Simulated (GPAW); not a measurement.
Wanted: an ASE script for a GPAW 26.7.0 run.

| Property | Result |
| --- | --- |
| Task | band structure |
| Functional | r2SCAN |
| Potentials or basis | GPAW PAW data sets (gpaw-data 1.2.1) |
| Cutoff | 800 eV |
| Basis | pw |
| k mesh | 9 × 9 × 7 |
| Occupations | fermi-dirac, width 0.05 eV |
| Spin | no spin polarisation |
| Maxiter | 150 |
| Band path | GXMGZRAZ,XR,MA |
| Band points | 100 |

Crystal: GaF.

```
Ga F
1.0
     2.88766    0.00000    0.00000
     0.00000    2.88766    0.00000
     0.00000    0.00000    3.91613
Ga F
1 1
Cartesian
  0.0000 0.0000 0.0000
  1.4438 1.4438 1.9581
```

The cell was built by a generator and needn't be a form met in nature.

These files were run (other wordings do the same):

run.py

```python
from ase import Atoms
from ase.dft.bandgap import bandgap
from ase.io import write
from ase.units import GPa
from gpaw import GPAW, PW

atoms = Atoms(['Ga', 'F'],
              cell=[[2.8876551, 0.0, 0.0],
                    [0.0, 2.8876551, 0.0],
                    [0.0, 0.0, 3.9161309]],
              scaled_positions=[[0.0, 0.0, 0.0],
                                [0.5, 0.5, 0.5]],
              pbc=True)

calc = GPAW(mode=PW(800),
            xc='MGGA_X_R2SCAN+MGGA_C_R2SCAN',
            kpts={'size': (9, 9, 7), 'gamma': True},
            occupations={'name': 'fermi-dirac', 'width': 0.05},
            nbands=13,
            convergence={'density': 1e-05, 'energy': 1e-05},
            maxiter=150,
            txt='gpaw.txt')
atoms.calc = calc
energy = atoms.get_potential_energy()
forces = atoms.get_forces()
stress = atoms.get_stress()
calc.write('gs.gpw')
write('result.traj', atoms)
print(f'Energy: {energy:.6f} eV')
print('Forces (eV/A):')
print(forces.round(4))
print('Stress (GPa):', (stress / GPa).round(3))
print('Fermi level:', round(calc.get_fermi_level(), 4), 'eV')
print(f'Gap: {bandgap(calc)[0]:.4f} eV, direct: {bandgap(calc, direct=True)[0]:.4f} eV')

path = atoms.cell.bandpath('GXMGZRAZ,XR,MA', npoints=100, eps=1e-4)
bs_calc = calc.fixed_density(kpts=path, symmetry='off', nbands=22,
                             convergence={'bands': 'CBM+6.0', 'eigenstates': 1e-6}, txt='bands.txt')
bs = bs_calc.band_structure()
bs.write('bs.json')
print(f'Gap on the path: {bandgap(bs_calc)[0]:.4f} eV')
```

Potentials or basis: GPAW PAW data sets (gpaw-data 1.2.1), pw.

Command:

```bash
$ OMP_NUM_THREADS=1 python run.py
```

Results of the run:

The pressure is -8.0 GPa and the band gap along the path is none (metal or under the smearing width).

Caveat: the PAW data sets were made with another functional, which shifts forces and pressure a little.

Wall time 110 s on 1 thread of Arm Neoverse V1, with other jobs on the host, peak memory 0.34 GiB.
